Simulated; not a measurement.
Level of theory: DFT PBE, scalar-relativistic, plane waves, PAW. All cells share a 420 eV cutoff and Γ-centred k meshes spaced at most about 0.3 Å⁻¹ (about 0.25 or finer for metals, 2π included). No spin polarisation in the final relaxations.

All energies are static (0 K, no zero-point motion).

Compare these two cells of GaSeS2, each relaxed at this level.

A.

```yaml
crystal:
  lattice:
    - [3.81397, 0.00000, 0.00000]
    - [0.00000, 3.81397, 0.00000]
    - [0.00000, 0.00000, 5.30002]
  atoms:
    - { symbol: Ga, position: [0.50000, 0.50000, 0.00000] }
    - { symbol: Se, position: [0.00000, 0.00000, 0.50000] }
    - { symbol: S, position: [0.00000, 0.00000, 0.00000] }
    - { symbol: S, position: [0.50000, 0.50000, 0.50000] }
```

B.

```yaml
crystal:
  lattice:
    - [3.52174, 0.00000, 0.00000]
    - [0.00000, 3.52174, 0.00000]
    - [0.00000, 0.00000, 7.32499]
  atoms:
    - { symbol: Ga, position: [0.00000, 0.00000, 0.00000] }
    - { symbol: Se, position: [0.50000, 0.50000, 0.50000] }
    - { symbol: S, position: [0.00000, 0.50000, 0.20284] }
    - { symbol: S, position: [0.50000, 0.00000, 0.79716] }
```

Question: Which form is favoured at zero pressure, and by what margin per atom?

Answer: They are level within the accuracy (5 meV/atom apart, with B the lower in these runs). A has space group P4/mmm (No. 123), 19.3 Å³/atom and no gap on its mesh; B has space group P-4m2 (No. 115), 22.7 Å³/atom and no gap. Counting S or Se atoms around Ga (for each partner element, those within 1.25 times its shortest distance or 1.15 times the sum of covalent radii, where it is the nearest in units of that sum or under 1.3), A has Ga 6 and B has Ga 4. Both come from invented guesses.

The k mesh leaves some 4 meV/atom of noise in the energy of each metallic cell. In P4/mmm, P-4m2 an odd number of electrons in the primitive cell allows no gap without spin; a larger cell or a magnetic state could open one. Cells relaxed within their symmetry can be saddle points.

Time and hardware: of two of the runs behind this (PBE cell relaxation; inputs of 4 atoms), the shorter took 48 s of wall time and the longer 77 s, on one thread of Intel Xeon 6975P-C (Granite Rapids). Launch command: `dft run input.yaml --threads 1 --pin off --max-ram 2560MiB --backend cpu --events-out ev --progress --plain --runs-dir out`. The hosts were shared, and the program was a development build.
